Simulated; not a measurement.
**K3As, a known structure type with other elements, at an estimated volume**

```
As K
1.0
     0.00000    3.94932    3.94932
     3.94932    0.00000    3.94932
     3.94932    3.94932    0.00000
As K
1 3
Direct
  0.00000 0.00000 0.00000
  0.50000 0.50000 0.50000
  0.25000 0.25000 0.25000
  0.75000 0.75000 0.75000
```

The numbers come from plane-wave PAW DFT: r2SCAN, no spin polarisation, 500 eV, 6×6×6 Γ-centred k points, fermi-dirac occupations (width 0.0433 eV). Nothing was relaxed.

Task: Are the atoms at rest?

Result: The forces vanish by the symmetry of the sites.

Task: Is it stable against the elements?

Result: -0.42 eV an atom against the elements' usual phases (free molecules for gases, crystals otherwise, with no correction for O₂ or N₂), so it is bound against them; other compounds may still compete. Relaxing would lower it.

Task: What is the band gap?

Result: The gap is 1.41 eV, indirect (the least direct gap found is 1.51 eV).

Task: What does the stress say?

Result: The pressure is 1.2 GPa (compression positive), so with the atoms held at these fractions the cell would first expand.

Origin: a known structure type with other elements, at an estimated volume, so it need not be a known compound.

Timing: the run behind this (4 atoms in its input) took 26 s (wall time) on one thread (processor not recorded). The program was a development build.
